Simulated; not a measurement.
**Si5P3, before and after**

A trial structure of Si5P3 was built thus: random cell by space group and Wyckoff sites (Pm-3m, No. 221). Lengths were set from tabulated atomic sizes, so they are only a guess.

start.cif

```cif
data_structure
_symmetry_space_group_name_H-M 'Pm-3m'
_symmetry_Int_Tables_number 221
_cell_length_a 5.4116
_cell_length_b 5.4116
_cell_length_c 5.4116
_cell_angle_alpha 90.000
_cell_angle_beta 90.000
_cell_angle_gamma 90.000
_cell_volume 158.48
loop_
_atom_site_label
_atom_site_type_symbol
_atom_site_symmetry_multiplicity
_atom_site_Wyckoff_symbol
_atom_site_fract_x
_atom_site_fract_y
_atom_site_fract_z
_atom_site_occupancy
Si1 Si 3 d 0.50000 0.00000 0.00000 1
Si2 Si 1 a 0.00000 0.00000 0.00000 1
Si3 Si 1 b 0.50000 0.50000 0.50000 1
P1 P 3 c 0.00000 0.50000 0.50000 1
```

Level of theory: DFT PBE, scalar-relativistic, plane waves, PAW. Cutoff 420 eV, Gaussian smearing, Γ-centred meshes. Cell and atoms relax first on a coarse mesh, the cell is then made exact in the group found at 0.06 to 0.08 Å, and last on a converged mesh; the steps can't lower the symmetry of their start. No spin polarisation.

end.cif

```cif
data_structure
_symmetry_space_group_name_H-M 'Pm-3m'
_symmetry_Int_Tables_number 221
_cell_length_a 4.9972
_cell_length_b 4.9972
_cell_length_c 4.9972
_cell_angle_alpha 90.000
_cell_angle_beta 90.000
_cell_angle_gamma 90.000
_cell_volume 124.79
loop_
_atom_site_label
_atom_site_type_symbol
_atom_site_symmetry_multiplicity
_atom_site_Wyckoff_symbol
_atom_site_fract_x
_atom_site_fract_y
_atom_site_fract_z
_atom_site_occupancy
Si1 Si 3 d 0.50000 0.00000 0.00000 1
Si2 Si 1 a 0.00000 0.00000 0.00000 1
Si3 Si 1 b 0.50000 0.50000 0.50000 1
P1 P 3 c 0.00000 0.50000 0.50000 1
```

The symmetry stays Pm-3m (No. 221). The volume per atom shrinks by 21.3 %, from 19.8 to 15.6 Å³. The shortest distance goes from 2.71 Å (Si–P and Si–Si) to 2.50 Å (Si–P and Si–Si).

| Property | Result |
| --- | --- |
| Volume per atom | 15.60 Å³ |
| Density | 3.10 g/cm³ |
| Formation energy | +0.12 eV/atom |
| Gap on the 6×6×6 mesh of the 8-atom cell | 0 eV (a metal) |

Formation energies are uncorrected and refer to the elements' standard structures at the same level. The references include black phosphorus. It can't be a ground state, since the elements alone are lower.

The last run used Gaussian smearing of 0.10 eV. An odd number of electrons in the primitive cell allows no gap without spin; a larger cell or a magnetic state could open one. The cell is a metal run without spin; a magnetic state may lie lower. The reference form of P is held partly by dispersion forces, which this level lacks. A structure relaxed within its symmetry needn't be a true minimum. Another cell of the same search, in P-3m1, lies 200 meV/atom lower, so this cell isn't the stable form at this level.

Cost: 3 of the runs behind this (PBE cell relaxation; inputs of 8 to 16 atoms) took 19 s to 6.4 min of wall time each, on one thread of Intel Xeon at 2.5 GHz (Skylake/Cascade Lake). Launch command: `dft run input.yaml --threads 1 --pin off --max-ram 2560MiB --backend cpu --events-out ev --progress --plain --runs-dir out`. The hosts were shared, and the program was a development build.
